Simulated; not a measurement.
Run, Nb₂Bi₂PbO₉

The input, for the program (plane waves, PAW):

```yaml
crystal:
  lattice:
    - [-2.828001, 2.777, -0.040878]
    - [2.704021, -0.313375, 12.965934]
    - [2.841444, 2.790416, -0.09711]
  atoms:
    - { symbol: Bi, position: [0.190451, 0.403607, 0.80141], spin: 0.0 }
    - { symbol: Bi, position: [0.813365, 0.605333, 0.207085], spin: 0.0 }
    - { symbol: O, position: [0.230367, 0.504596, 0.209], spin: 0.0 }
    - { symbol: O, position: [0.502592, 0.004341, 0.518066], spin: 0.0 }
    - { symbol: Pb, position: [0.964268, 0.006903, 0.985726], spin: 0.0 }
    - { symbol: O, position: [0.078258, 0.177894, 0.430698], spin: 0.0 }
    - { symbol: O, position: [0.416926, 0.830043, 0.070096], spin: 0.0 }
    - { symbol: Nb, position: [0.411701, 0.826478, 0.553725], spin: 1.0 }
    - { symbol: Nb, position: [0.581191, 0.173173, 0.398635], spin: 1.0 }
    - { symbol: O, position: [0.353011, 0.656474, 0.702059], spin: 0.0 }
    - { symbol: O, position: [0.689441, 0.352931, 0.322316], spin: 0.0 }
    - { symbol: O, position: [0.928448, 0.821714, 0.60228], spin: 0.0 }
    - { symbol: O, position: [0.57664, 0.172444, 0.916039], spin: 0.0 }
    - { symbol: O, position: [0.75687, 0.503779, 0.699439], spin: 0.0 }
kpoints:
  mp_grid: { grid: [5, 2, 5], shift: [0.5, 0.5, 0.0] }
magnetization:
  spin_polarized: true
scf:
  occupations: { method: cold, width: 0.0736 }
  lower_state_search: "off"
  max_iter: 200
hamiltonian:
  pseudopotentials: { kind: paw }
  xc: pbe
basis:
  ecutwfc: 420
  fft_grid_basis: typed
output:
  forces: true
  stress: true
  eigenvalues: true
  bader: true
  populations: true
  elf: true
  write_potential: true
  volumetric_format: npy
  dos:
    e_range: [-12, 8]
    de: 0.05
    projected: { site_lists: { Bi: [Bi], Nb: [Nb], O: [O], Pb: [Pb] } }
  write_density: true
checkpoint:
  read: saved_state
```

Command:

```sh
dft run input.yaml --threads 2 --pin off --max-ram 5120MiB --backend cpu --events-out ev --progress --plain --runs-dir out
```

The saved state is an earlier solution for the same cell, perhaps on another mesh. The state carries no moments; the state need not be the lowest.

Output (shortened):

```
Pseudopotentials: kind: paw
Pseudopotential: Bi, paw, valence charge 15, recommended cutoff 420 eV (normal), Bi.paw
Pseudopotential: O, paw, valence charge 6, recommended cutoff 420 eV (normal), O.paw
Pseudopotential: Pb, paw, valence charge 14, recommended cutoff 420 eV (normal), Pb.paw
Pseudopotential: Nb, paw, valence charge 13, recommended cutoff 420 eV (normal), Nb.paw
Functional definition: PBE
  exchange = pbe_x(kappa = kappa, mu = beta*pi^2/3)
  correlation = pbe_c(beta = beta)
Crystal: 14 atoms, lattice volume = 204.927 Å³
Basis set: ecut = 420 eV, 4033 PW (Γ), exchange–correlation on 54×180×54 points (8 copies of the dense FFT grid, shifted against one another)
Bands: 77, of which v1, the nominal top of the filled ones, is band 62 counted from 1 (61 counted from 0)
Symmetry: 1 space group operations
Space group: P1 (ITA 1), of the structure as read, at distance tolerance 5.9e-5 Å
Magnetic group: BNS 1.1 (UNI 1), of the structure as read, at distance tolerance 5.9e-5 Å
k-points: 25 of 50 (time reversal used)
Initial density: read from a saved state, or passed on in memory by an earlier SCF of this step, an earlier step, the calling program or the single point that the run made first
Starting moments: Σ|m| = 2 μB on 2 of 14 sites; this step starts from the density that it was given
Functional: x = pbe(κ = 0.804, μ = 0.2195), c = pbe(β = 0.0667)
Magnetization: 0.0000 μB (62.0000 up, 62.0000 down)
Absolute magnetization: 0.0000 μB (∫|ρ↑−ρ↓|, with the PAW one-centre terms)
Spin contamination: 0.0000 ħ² per cell (⟨S²⟩ above its minimum at these occupations)
Per-site moments (μB) at R_I (Å): [(7.725e-8, 0.9062), (5.014e-8, 0.9283), (-3.076e-7, 0.9062), (-2.729e-7, 0.9101), (8.265e-8, 1.0670), (-3.524e-7, 0.8096), (-3.668e-7, 0.7931), (8.830e-7, 0.7913), (2.114e-6, 0.7934), (-1.828e-6, 0.9243), (-5.378e-6, 0.9629), (-3.955e-7, 0.7913), (-3.830e-7, 0.7934), (-4.127e-7, 0.9283)]
Free energy (F): -50912.2205 eV
F+E_penalty+E_count: -50912.2205 eV  (lagrangian_ev)
Harris-Foulkes:  -50912.2205 eV  (|F-HF|=4.97e-8)
Internal energy: -50912.2205 eV  (E = F + TS)
E sigma→0 (E₀):  -50912.2205 eV
Fermi energy:    10.0573 eV
Smearing:        width narrowed from 0.0736 eV (input) to 0.0548 eV after iteration 10, whose occupations did not sum to the number of electrons (Fermi level in a gap)
--- Per-component energies (eV) ---
  E_band       = -553.9427
  E_kinetic    = 3222.1078
  E_local      = -8540.5239  (includes V_loc(G=0)·N_el)
  E_nonlocal   = 2138.6287
  E_hartree    = 2870.5007
  E_xc         = -1532.9917
  E_vxc        = -1685.6382  (∫ρ·V_xc dr)
  E_paw        = -39290.3921  (= ΣΔE_a)
  E_vpaw       = -1429.5394  (= ΣTr[D̂ρ^β])
  E_aug_tail   = 0.0207  (compensation charges beyond the density's cutoff)
  E_ewald      = -9779.5707
  E_smearing   = 0.0000  (= −TS)
  E_count      =  0.0000  (occupations off the electron count; not in F)
--- Forces (eV/Å), atoms counted from 1 ---
  atom   1  Bi    -0.1864    -0.5178     1.4633
  atom   2  Bi    -0.1427    -0.3900    -1.7095
  atom   3  O     -0.1035     0.9816     0.2660
  atom   4  O     -0.3480     0.0434    -0.0451
  atom   5  Pb    -0.2160    -0.2734    -0.1787
  atom   6  O     -0.2652     0.0710    -1.1378
  atom   7  O      0.4285     1.0082     1.1462
  atom   8  Nb     0.3087     0.3044    -4.8045
  atom   9  Nb     0.0469     0.0308     4.7466
  atom  10  O     -0.6068    -1.1034     4.5936
  atom  11  O     -0.0815    -0.3092    -4.6931
  atom  12  O      0.0107    -0.5613     1.3511
  atom  13  O      0.2657     0.2333    -1.0135
  atom  14  O      0.8896     0.4825     0.0154
--- Stress (GPa, compression-positive) ---
       -6.1135       0.5846       1.9482
        0.5846      -4.0850       3.9440
        1.9482       3.9440     -16.8685
  P = ⅓ Tr σ = -9.0223 GPa (-90.223 kbar)
--- Löwdin populations: 14 sites ---
  site symbol       q [e]    m [muB]
     0     Bi     13.5942     0.0000
     1     Bi     13.5963     0.0000
     2      O      6.7221     0.0000
     3      O      6.7808     0.0000
     4     Pb     13.0263     0.0000
     5      O      6.6116     0.0000
     6      O      6.6130     0.0000
     7     Nb     11.5841     0.0000
     8     Nb     11.5810     0.0000
     9      O      6.6972     0.0000
    10      O      6.7149     0.0000
    11      O      6.6082     0.0000
    12      O      6.6077     0.0000
    13      O      6.7166     0.0000
  spilling = 0.0044 (of n_electrons = 124.0000)
```

Origin: a strained cell with displaced atoms, so it need not be a known compound. Caveats: atoms or cell far from equilibrium.

The run behind this (14 atoms in its input) needed 3.7 min of wall time on 2 threads (processor not recorded). The program was a development build.
